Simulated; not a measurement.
Level of theory: DFT PBE, scalar-relativistic, plane waves, PAW. All cells share a 420 eV cutoff and Γ-centred k meshes spaced at most about 0.3 Å⁻¹ (about 0.25 or finer for metals, 2π included). No spin polarisation.

Formation energies are uncorrected and refer to the elements' standard structures at the same level (O₂ as a molecule).

These are static total energies at zero pressure. Only the structures computed here compete, so a lower one can exist. An odd number of electrons in the primitive cell allows no gap without spin; a larger cell or a magnetic state could open one. The cell is a metal run without spin; a magnetic state may lie lower.

A search for ScSi2O3 gave 7 distinct relaxed structures. Coordination counts O atoms around Sc and Si (those within 1.25 times the shortest such distance or 1.15 times the sum of covalent radii). Cells relaxed within their symmetry can be saddle points.

**Question.** What is the best candidate for ScSi2O3?

**Answer.** The one with space group R-3m (No. 166), reached from: Sm2GeRu3 type (R-3m). It has a = 4.975 Å, c = 11.067 Å, 13.2 Å³/atom, no gap on the mesh. Around Sc lie 6 O at 2.34 Å and 8 Si at 2.84–3.00 Å; Si has 3 O at 1.75 Å and 4 Sc at 2.84–3.00 Å; O has 2 Si at 1.75 Å and 2 Sc at 2.34 Å. Its energy over the elements is −1.83 eV/atom. A negative formation energy is needed for stability but isn't enough: competing phases decide. An observed structure of this formula, if there is one, may be missing.

```cif
data_structure
_symmetry_space_group_name_H-M 'R-3m:H'
_symmetry_Int_Tables_number 166
_cell_length_a 4.9753
_cell_length_b 4.9753
_cell_length_c 11.0673
_cell_angle_alpha 90.000
_cell_angle_beta 90.000
_cell_angle_gamma 120.000
_cell_volume 237.25
loop_
_atom_site_label
_atom_site_type_symbol
_atom_site_symmetry_multiplicity
_atom_site_Wyckoff_symbol
_atom_site_fract_x
_atom_site_fract_y
_atom_site_fract_z
_atom_site_occupancy
Sc1 Sc 3 a 0.00000 0.00000 0.00000 1
Si1 Si 6 c 0.33333 0.66667 0.41023 1
O1 O 9 d 0.83333 0.16667 0.16667 1
```

**Question.** How much higher is the P4mm structure with 13.5 Å³/atom and coordination Sc 4, Si 4 (reached from: Zr2As3Se type (P4mm))?

**Answer.** 282 meV/atom. It has no gap on its mesh.

**Question.** How much higher is the P6_3/mmc structure with 12.7 Å³/atom and coordination Sc 6, Si 3 (reached from: Ta2Cr3Si type (P6_3/mmc))?

**Answer.** 194 meV/atom. It has no gap on its mesh. It holds Si–Si pairs (shortest 2.34 Å).
